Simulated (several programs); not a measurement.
# What each method gives for TiSe₂ (2H monolayer)

TiSe₂ as a 2H monolayer, relaxed with r2SCAN in the unnamed code, was computed with several methods. In-plane lattice: a = 3.498 Å, b = 3.498 Å, γ = 120.0°; thickness between the outer nuclei 3.20 Å. Ti has 6 Se at 2.58 Å; Se has 3 Ti at 2.58 Å. Simulation only: spin-unpolarised, and no claim that this is the phase found in nature.

```yaml
crystal:
  lattice:
    - [3.49827, 0.00000, 0.00000]
    - [-1.74914, 3.02959, 0.00000]
    - [0.00000, 0.00000, 30.98887]
  atoms:
    - { symbol: Ti, position: [0.33333, 0.66667, 0.29043] }
    - { symbol: Se, position: [0.66667, 0.33333, 0.34205] }
    - { symbol: Se, position: [0.66667, 0.33333, 0.23880] }
```
The sheet repeats along a and b alone.

Gaps and times are for a single point on this cell. Times are rough, from shared hosts (AMD EPYC 7R13 Processor; Arm Neoverse V2; NVIDIA H100 80GB HBM3). PM6 (MOPAC), PM7 (MOPAC), GFN1-xTB (tblite), GFN2-xTB (tblite) treat a cluster of cells at its zone centre, which samples few k points: where these miss a band edge, the gap comes out too large for that reason alone. Gaps from k meshes are read at a limited set of points (mesh, symmetry points, PBE's band edges), so each method's own least gap may be somewhat smaller. xTB and the PM methods were fitted mostly to molecules, and can miss a solid's gap by electronvolts. Minimal bases can be far off for gaps. Times of the plane-wave ladder aren't listed, since it ran on unlike processors and cards. GLLB-SC's gap includes the derivative discontinuity. d marks a direct gap, i an indirect one (no mark: not told apart).

```tsv
method	kind	gap (eV)	atoms computed	processor time
GFN1-xTB (tblite)	tight binding	0.54	cluster	–
GFN2-xTB (tblite)	tight binding	0.30	cluster	–
light PBE (260 eV and a coarse mesh)	light plane-wave	0.58 i	3	4.5 s
PM7 (MOPAC)	semi-empirical	4.68	cluster	–
PBE/single zeta (GPAW)	small basis	0.47 i	3	–
PM6 (MOPAC)	semi-empirical	3.04	cluster	–
LDA	semilocal	0.51 i	3	–
PBE	semilocal	0.60 i	3	–
PBE+SOC	semilocal	0.55 i	3	–
r2SCAN	semilocal	0.91 i	3	–
HSE06	hybrid	1.47 i	3	–
r2SCANh	hybrid	1.49 i	3	–
PBE0	hybrid	2.15 i	3	–
Hartree-Fock	exact exchange	7.53 i	3	–
GLLB-SC (GPAW)	model potential	1.36	3	–
HSE06+SOC	hybrid	1.40 i	3	–
```

Against HSE06 (1.47 eV) and with closed or daggered gaps left aside, the nearest gap at the points sampled is that of r2SCANh (+0.02 eV) and the farthest that of Hartree-Fock (+6.06 eV). HSE06 is only a yardstick of convenience, and nearness to it can be luck.

Only the rows marked +SOC include spin-orbit coupling.
